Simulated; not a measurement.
**Lattice vibrations of ZrTiO$_{4}$ at Γ**

The calculation used DFT PBE, scalar-relativistic, plane waves, PAW. Plane waves to 420 eV; Γ-centred k mesh 10×10×10; fixed occupations. No spin polarisation. Phonons by linear response, acoustic sum rule imposed.

Relaxed structure:
```yaml
crystal:
  lattice:
    - [-1.95830, 1.95830, 5.12625]
    - [1.95830, -1.95830, 5.12625]
    - [1.95830, 1.95830, -5.12625]
  atoms:
    - { symbol: Zr, position: [0.75000, 0.25000, 0.50000] }
    - { symbol: Ti, position: [0.00000, 0.00000, 0.00000] }
    - { symbol: O, position: [0.19354, 0.19354, 0.00000] }
    - { symbol: O, position: [0.96329, 0.46329, 0.50000] }
    - { symbol: O, position: [0.53671, 0.03671, 0.50000] }
    - { symbol: O, position: [0.80646, 0.80646, 0.00000] }
```

The structure comes from a generated guess, relaxed at this level; another structure or a mixture of phases may lie lower.

Question: Is this structure stable against zone-centre distortions?

Answer: No: 2 of the 15 optical modes are imaginary.

Question: List the optical modes at Γ without the LO field (i marks imaginary ones).

Answer:
```
frequency (cm⁻¹)  degeneracy  IR intensity of the level ((D/Å)²/amu)
            179i           2                                  103.60
             146           2                                    0.03
             232           2                                   47.47
             296           1                                   22.46
             375           1                                   39.26
             387           2                                   44.96
             460           1                                    0.00
             481           1                                    2.05
             559           1                                    0.00
             632           2                                   18.66
```

Run time: the PBE phonon run behind this took 9.5 min (wall time) on 4 threads of Arm Neoverse V2, with a peak memory of 4.9 GiB. The command was `dft run input.yaml --threads 4 --pin off --max-ram 8192MiB --backend cpu --events-out ev --progress --plain --runs-dir out`. The host was shared with other jobs. The program was a development build.
